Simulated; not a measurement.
# Run on WBr4

System: WBr$_{4}$ (parent space group No. 12, strained and rattled), 10 atoms in the cell.

Input (lattice in Å, positions in fractions of it)
```yaml
crystal:
  lattice:
    - [-0.02448, -6.74345, -0.0523]
    - [-6.107229, -3.394058, -0.060043]
    - [-0.647601, -3.423983, -6.391556]
  atoms:
    - { symbol: W, position: [0.999598, 0.04764, 0.770184] }
    - { symbol: W, position: [0.416527, 0.038812, 0.759657] }
    - { symbol: Br, position: [0.938609, 0.792383, 0.086399] }
    - { symbol: Br, position: [0.96312, 0.312704, 0.478461] }
    - { symbol: Br, position: [0.478242, 0.305955, 0.475067] }
    - { symbol: Br, position: [0.420913, 0.790952, 0.06953] }
    - { symbol: Br, position: [0.003077, 0.280013, 0.956121] }
    - { symbol: Br, position: [0.415629, 0.784811, 0.593648] }
    - { symbol: Br, position: [0.880102, 0.832268, 0.61947] }
    - { symbol: Br, position: [0.522279, 0.251525, 0.918819] }
kpoints:
  mp_grid: { grid: [2, 2, 2] }
hamiltonian:
  xc: r2scan
  pseudopotentials:
    kind: all_electron
    relativity: scalar
    datasets: crystal
    dataset_attempts: all
    nuclear_model: point
scf:
  occupations: { method: fermi_dirac, width: 0.15 }
  convergence: { dr2_threshold: "1e-9 eV" }
  max_iter: 300
output:
  forces: true
  stress: true
```

The calculation used r²SCAN, plane waves, all-electron PAW datasets generated for the crystal, point nucleus.

Results

| Property | Result |
| --- | --- |
| Plane-wave cutoff used | 500 eV |
| Pressure | 7.58 GPa |
| Largest force | 2.072 eV/Å on Br5 |
| Smearing term TS | 28.7 meV/atom |
| Valence electrons | 192 |
| Irreducible k-points | 8 |
| CPU time | about 11 core-minutes on a shared host |

| atom | Fx (eV/Å) | Fy (eV/Å) | Fz (eV/Å) |
| --- | --- | --- | --- |
| W1 | 0.767 | 0.246 | -0.513 |
| W2 | 0.496 | 0.216 | -0.605 |
| Br3 | 0.363 | 0.310 | -0.416 |
| Br4 | -0.631 | -0.553 | 1.325 |
| Br5 | -1.012 | 0.469 | 1.747 |
| Br6 | 0.837 | -0.189 | -1.202 |
| Br7 | -1.719 | 0.535 | -0.967 |
| Br8 | 0.721 | -0.112 | 0.942 |
| Br9 | 0.787 | -0.809 | 0.606 |
| Br10 | -0.608 | -0.114 | -0.916 |

Stress tensor in GPa, compression positive:
```
 7.84 -1.04 -0.86
-1.04  6.13 -1.13
-0.86 -1.13  8.78
```

The stress includes the program's correction for the finite plane-wave basis.

The k-mesh is coarse, so these values belong to this mesh and can lie far from the converged ones.
